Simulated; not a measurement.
All numbers below come from an electronic-structure code, DFT PBE, scalar-relativistic, plane waves, PAW. Each cell gets a short relaxation within its symmetry: 420 eV, a coarse mesh through Γ, smearing of 0.2 eV, at most 16 steps to 0.08 eV/Å and 0.8 GPa. No spin polarisation. Energies are free energies per atom, good to about 0.1 eV/atom between metallic cells, end volumes are rough, and groups of ends are read at 0.1 Å.

Two unrelaxed guesses for Ta4In:

A.

Space group P6/mmm (No. 191). a = 3.783 Å, b = 3.783 Å, c = 7.314 Å, α = 90.00°, β = 90.00°, γ = 120.00°
| atom | site | symmetry | x | y | z |
| --- | --- | --- | --- | --- | --- |
| Ta | 4h | 3m. | 0.3333 | 0.6667 | 0.7691 |
| In | 1b | 6/mmm | 0.0000 | 0.0000 | 0.5000 |

B.

Space group R-3m:H (No. 166). a = 4.634 Å, b = 4.634 Å, c = 14.190 Å, α = 90.00°, β = 90.00°, γ = 120.00°
| atom | site | symmetry | x | y | z |
| --- | --- | --- | --- | --- | --- |
| Ta | 6c | 3m | 0.6667 | 0.3333 | 0.1333 |
| Ta | 6c | 3m | 0.3333 | 0.6667 | 0.0667 |
| In | 3a | -3m | 0.0000 | 0.0000 | 0.0000 |

Question: Compare their energies before and after the relaxation.

Answer: As given, B is lower by 3.06 eV/atom. Relaxed, B is lower by 0.72 eV/atom, so the order holds. A goes from P6/mmm at 18.1 Å³/atom to P6/mmm at 21.6 Å³/atom and gains 2.41 eV/atom. B goes from R-3m at 17.6 Å³/atom to R-3m at 18.9 Å³/atom and gains 0.08 eV/atom. The closest pair in A goes from Ta–Ta at 2.18 Å to Ta–Ta at 2.70 Å. The closest pair in B goes from Ta–In and Ta–Ta at 2.84 Å to Ta–Ta at 2.70 Å. At the end: counting all near atoms (those within 1.25 times the shortest distance at each site; a plus sign parts nearer from farther groups; a slash parts the counts of unlike sites), A has Ta 8, In 12 and B has Ta 8+3/8+6, In 8+6.

These runs have no spin–orbit coupling, which can matter for Ta.

Of two of the runs behind this (PBE cell relaxation; inputs of 5 atoms), the shorter needed 7 s of wall time and the longer 12 s, on one thread of AMD EPYC 9R45 (Zen 5). Launch command: `dft run input.yaml --threads 1 --pin off --max-ram 2560MiB --backend cpu --events-out ev --progress --plain --runs-dir out`. The hosts were shared, and the program was a development build.
